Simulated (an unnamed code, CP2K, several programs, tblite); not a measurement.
Energy against volume for AlBSb2 as one 4-atom ordering (R3m) on the zincblende lattice, at fixed shape and fractional coordinates, computed by several methods (PBE and r2SCAN, where shown, with plane waves in the unnamed code); the cell shown is that of r2SCAN. With free coordinates or axes held, a curve is too stiff, and on another method's shape its minimum isn't the method's own volume. Space group R3m (No. 160), trigonal; a = 4.030 Å, c = 20.267 Å in the conventional setting, 23.76 Å³ an atom. Around B lie 4 Sb at 2.29–2.43 Å; around Al lie 4 Sb at 2.57–2.67 Å; around Sb lie 3 B at 2.43 Å and 1 Al at 2.67 Å; around Sb lie 1 B at 2.29 Å and 3 Al at 2.57 Å. Note: simulated data, non-magnetic, for a generated structure that need not be the stable one. Energies count from each curve's lowest point; fits are third-order Birch-Murnaghan.

```
B Al Sb
1.0
     2.01503    1.16338    6.75557
    -2.01503    1.16338    6.75557
     0.00000   -2.32676    6.75557
B Al Sb
1 1 2
Direct
  0.99863 0.99863 0.99863
  0.49885 0.49885 0.49885
  0.36688 0.36688 0.36688
  0.88564 0.88564 0.88564
```

Q: GFN1-xTB (tblite), on the shape of the cell shown, as a cluster of 108 atoms at the zone centre, gives
```
V (Å³/atom)  E (meV/atom)
     20.904          8.21
     22.330          0.00
     23.755         37.47
     25.180        105.60
     26.606        193.74
```
What equilibrium volume and bulk modulus follow?

A: V₀ = 21.81 Å³ an atom and B₀ = 90 GPa.

light PBE (260 eV and a coarse mesh), on the shape of the cell shown:
```csv
V (Å³/atom),E (meV/atom)
21.855,58.34
22.805,25.96
23.755,6.52
24.705,0.00
25.655,8.66
26.606,40.84
```
The points scatter about the fit by more than 0.3 meV an atom, since at so low a cutoff the number of plane waves jumps with the volume, so no fit is quoted.

Q: PBE/SZV (CP2K), on the shape of the cell shown, gives
```tsv
V (Å³/atom)	E (meV/atom)
20.904	147.97
22.330	45.13
23.755	0.98
25.180	0.00
26.606	30.39
```
What equilibrium volume and bulk modulus follow?

A: V₀ = 24.49 Å³ an atom and B₀ = 70 GPa.

Q: PBE/DZVP (CP2K), on the shape of the cell shown, gives
```
V (Å³/atom)  E (meV/atom)
     20.904        127.31
     22.330         37.65
     23.755          0.00
     25.180          0.62
     26.606         28.92
```
What equilibrium volume and bulk modulus follow?

A: V₀ = 24.43 Å³ an atom and B₀ = 63 GPa.

Q: r2SCAN, on the shape of its own relaxed cell, gives
```csv
V (Å³/atom),E (meV/atom)
22.330,20.95
23.042,4.95
23.755,0.00
24.468,4.51
25.180,17.05
```
What equilibrium volume and bulk modulus follow?

A: V₀ = 23.75 Å³ an atom and B₀ = 71 GPa.

Wall-clock times, where recorded: PBE single point in the unnamed code (6 runs, 4 atoms), 0.91 to 1.3 s each on 2 threads; r2SCAN single point in the unnamed code (5 runs, 4 atoms), 8.5 to 9.9 s each on 2 threads. They ran on Arm Neoverse V1. The times give a sense of scale, and aren't a controlled comparison. The hosts were shared, and the unnamed code was a development build.
